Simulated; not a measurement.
The calculation used an electronic-structure code, DFT PBE, scalar-relativistic, plane waves, PAW. Settings: cutoff 420 eV, Γ-centred meshes spaced at most about 0.3 Å⁻¹ (2π included), Gaussian smearing. No spin polarisation.

The zero of energy is the elements' standard structures at the same level; no fitted shifts are applied. The references include grey tin.

All energies are static (0 K, no zero-point motion). Larger cells and other orderings weren't all tried, so the list isn't exhaustive. Kohn–Sham gaps at this level usually fall short of measured ones. The reference form of Se is held partly by dispersion forces, which this level lacks.

A search for Ga₂SnSe₄ gave 6 distinct relaxed structures. Coordination counts Se atoms around Ga and Sn (those within 1.25 times the shortest such distance or 1.15 times the sum of covalent radii, 1.27 where that leaves under three; a plus sign parts nearer from farther groups). Cells relaxed within their symmetry can be saddle points.

Q: Which structure of Ga₂SnSe₄ came out lowest?

A: The one with space group I422 (No. 97), reached from: a cell proposed by chemical analogy. It has a = 7.662 Å, c = 6.293 Å, 26.4 Å³/atom, a gap of 1.34 eV on the mesh. Ga has 4 Se at 2.45 Å, 2 Ga at 3.15 Å and 2 Sn at 3.83 Å; around Sn lie 8 Se at 3.24 Å and 4 Ga at 3.83 Å; Se has 2 Ga at 2.45 Å and 2 Sn at 3.24 Å. Its energy over the elements is −0.509 eV/atom. A negative formation energy is needed for stability but isn't enough: competing phases decide. An observed structure of this formula, if there is one, may be missing.

```cif
data_structure
_symmetry_space_group_name_H-M 'P 1'
_symmetry_Int_Tables_number 1
_cell_length_a 6.2651
_cell_length_b 6.2651
_cell_length_c 6.2651
_cell_angle_alpha 104.611
_cell_angle_beta 104.611
_cell_angle_gamma 119.702
_cell_volume 184.71
loop_
_atom_site_label
_atom_site_type_symbol
_atom_site_fract_x
_atom_site_fract_y
_atom_site_fract_z
_atom_site_occupancy
Ga1 Ga 0.00000 0.50000 0.50000 1
Ga2 Ga 0.50000 0.00000 0.50000 1
Sn1 Sn 0.00000 0.00000 0.00000 1
Se1 Se 0.07645 0.92355 0.50000 1
Se2 Se 0.42355 0.57645 0.50000 1
Se3 Se 0.92355 0.42355 0.84710 1
Se4 Se 0.57645 0.07645 0.15290 1
```

Q: How much higher is the I4/m structure with 28.3 Å³/atom and coordination Ga 4, Sn 4 (reached from: SrIn2Te4 type (I4/m))?

A: 52 meV/atom. Its gap on the mesh is 0.40 eV.

Q: How much higher is the I-4 structure with 28.0 Å³/atom and coordination Ga 4, Sn 4+4 (reached from: a cell proposed by chemical analogy)?

A: 9 meV/atom. Its gap on the mesh is 1.34 eV.

Some candidate types were left out of the draw beforehand, so a known form may be missing.
